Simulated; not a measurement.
A crystal relaxed with r2SCAN has space group P6_3mc (No. 186) and a = 4.011 Å, c = 13.139 Å.

```tsv
atom	site	x	y	z
Xx	2a	0.0000	0.0000	0.0001
Xx	2b	0.3333	0.6667	0.2500
As	2a	0.0000	0.0000	0.1871
As	2b	0.3333	0.6667	0.4378
```

With r2SCAN the valence top lies at Γ and the conduction bottom at Γ–M (0.95 of the way from Γ), 2.03 eV higher; the smallest vertical gap, at Γ, is 2.45 eV. With HSE06 the valence top lies at Γ and the conduction bottom at Γ–M (0.95 of the way from Γ), 2.30 eV higher; the smallest vertical gap, at Γ, is 2.70 eV. Meshes: r2SCAN 12×12×2, HSE06 6×6×2. r2SCAN's ε∞ is 8.2 along x and y, 8.4 along z.

**Question.** Which element is Xx?
A. Ga
B. Tl
C. B
D. Al

**Answer.** D. Xx is Al: AlAs (4H polytype). Around Al lie 4 As at 2.46 Å; around Al lie 4 As at 2.46–2.47 Å; around As lie 4 Al at 2.46 Å; around As lie 4 Al at 2.46–2.47 Å.

Simulation only: spin-unpolarised, and no claim that this is the phase found in nature.

Spin-orbit coupling is left out.

Where an edge lies off the special points, it is a point of the mesh or the k point where a search put PBE's edge or least direct gap, reused for the other functionals, whose own edges may lie a little apart.

The meshes of the hybrids are coarse, so their gaps aren't converged to the digits shown.

For a response run the program warns that the ground state's bands aren't all converged, so ε∞ carries an extra error.

Timing: 7 timed runs behind this (inputs of 8 atoms) needed 20 to 97 s of wall time each (median 69 s), on 2 threads of AMD EPYC 7R13 (Zen 3), plus one NVIDIA H100 GPU for 3 of the runs. Of these: PBE band structure, 20 s on 2 threads; PBE relaxation, 77 s on 2 threads. The times give a sense of scale, and aren't a controlled comparison. The hosts were shared, so the times are rough. The program was a development build.
